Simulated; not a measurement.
**FeS2 (CdI2-type structure)**

Computed with an electronic-structure code (plane waves, PAW, 420 eV cutoff): PBE, scalar-relativistic, collinear spin, Γ-centred 12×12×6 mesh, 0.05 eV Gaussian smearing; PAW files: the program's generated set soft_2.

```xyz
3
Lattice="3.2050 0.0000 0.0000 -1.6025 2.7756 0.0000 0.0000 0.0000 6.7993" Properties=species:S:1:pos:R:3 pbc="T T T"
Fe    0.0000    0.0000    0.0000
S     0.0000    1.8504    1.3276
S     1.6025    0.9252    5.4717
```

The start was a prototype's sites filled with these elements. The Crystallography Open Database lists the compound in space groups Pca21, Pnnm, Pa-3, so this is a trial structure.

Magnetic state: ferromagnetic, site spin moments Fe 1.63; S 0.05 μB.

The geometry was relaxed with PBE and stays fixed; the gap of the first row includes a band path, the others are on their meshes. A negative pressure means that the level wants a smaller cell.

```tsv
level	k-mesh	gap (eV)	P (GPa)	largest spin moment (μB)	rough cost (core-min)
PBE	12×12×6	metal	0.0	1.63	–
PBEsol	12×12×6	metal	-3.9	1.61	–
LDA	12×12×6	metal	-6.9	1.53	–
```

**Question.** What do the gap, the largest spin moment and the pressure become under PBE with spin–orbit coupling, moments started along [001] (12×12×6)?

**Answer.** Gap zero (metallic), pressure 0.0 GPa, largest spin moment 1.61 μB; cost about 2.1 core-minutes.

**Why the levels differ.**

The pressures rise from LDA over PBEsol to PBE. The gradient terms favour an uneven density and so weaken the binding; PBEsol's are smaller than PBE's, and LDA has none.

Site moments are integrated over atomic spheres, and over Gaussian weights of 0.5 Å with spin–orbit coupling, which catches less, so rows with and without it don't compare exactly; the coupling itself also lowers spin moments.

The run wasn't fully tested for a lower electronic state. The structure is built of weakly bound layers, and this functional has no dispersion term, so their spacing and all that hangs on it (volume, the soft elastic constants, low modes, dielectric constants) are poorly given.

Levels after the first row that show no cost went on from its state.

Pressures are a third of the stress tensor's trace; costs are rough, on shared cores (Arm Neoverse V2).
